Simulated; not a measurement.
# SrAlSiH: relaxation and set-up runs

Computed with an electronic-structure code (DFT LDA, scalar-relativistic, plane waves, PAW, unless a step's input says otherwise).

## Step 1: The system as given

Symmetry: P3m1, No. 156, trigonal system. Conventional cell: a = 4.229 Å, b = 4.229 Å, c = 4.965 Å, α = 90.00°, β = 90.00°, γ = 120.00°. Sr (site symmetry 3m) has 3 H at 2.50 Å as nearest neighbours. Al (site symmetry 3m) is surrounded by 1 H at 1.75 Å and 3 Si at 2.49 Å. Si (site symmetry 3m) has 3 Al at 2.49 Å as nearest neighbours. H (site symmetry 3m) is surrounded by 1 Al at 1.75 Å and 3 Sr at 2.50 Å.

Coordinates:

```cif
data_structure
_symmetry_space_group_name_H-M 'P3m1'
_symmetry_Int_Tables_number 156
_cell_length_a 4.2294
_cell_length_b 4.2294
_cell_length_c 4.9648
_cell_angle_alpha 90.000
_cell_angle_beta 90.000
_cell_angle_gamma 120.000
_cell_volume 76.91
loop_
_atom_site_label
_atom_site_type_symbol
_atom_site_symmetry_multiplicity
_atom_site_Wyckoff_symbol
_atom_site_fract_x
_atom_site_fract_y
_atom_site_fract_z
_atom_site_occupancy
Sr1 Sr 1 a 0.00000 0.00000 0.00018 1
Al1 Al 1 c 0.66667 0.33333 0.46043 1
Si1 Si 1 b 0.33333 0.66667 0.55473 1
H1 H 1 c 0.66667 0.33333 0.10765 1
```

Source of the structure: the Materials Project (structure only). Such an entry need not be the stable form.

(A quick probe on a coarse mesh, which set the mesh and smearing, is not shown.)

## Step 3: Full relaxation

input.yaml reads:

```yaml
crystal:
  lattice:
    - [4.229390708, 0.0, 0.0]
    - [-2.114695354, 3.6627597956, 0.0]
    - [0.0, 0.0, 4.964784]
  atoms:
    - { symbol: Sr, position: [0.0, 0.0, 0.000185] }
    - { symbol: Al, position: [0.66666667, 0.33333333, 0.460426] }
    - { symbol: Si, position: [0.33333333, 0.66666667, 0.554735] }
    - { symbol: H, position: [0.66666667, 0.33333333, 0.107654] }
basis:
  ecutwfc: 520.0
kpoints:
  mp_grid: { grid: [12, 12, 8] }
hamiltonian:
  xc: lda
scf:
  occupations: { method: gaussian, width: 0.02 }
output:
  forces: true
  stress: true
  eigenvalues: true
relax:
  adjacent_minimum: "off"
  f_tol: 0.005
  max_steps: 80
  cell: { stress_tol: 0.05 }
```

The run is started by

```sh
dft run input.yaml --threads 1 --pin off --max-ram 2048MiB --backend cpu --events-out ev --progress --plain --runs-dir out
```

Q: Estimate wall time and peak memory on 1 thread of Intel Xeon at 2.50GHz (Skylake/Cascade Lake), shared host.

About 6.3 min, with a peak of 0.56 GiB.
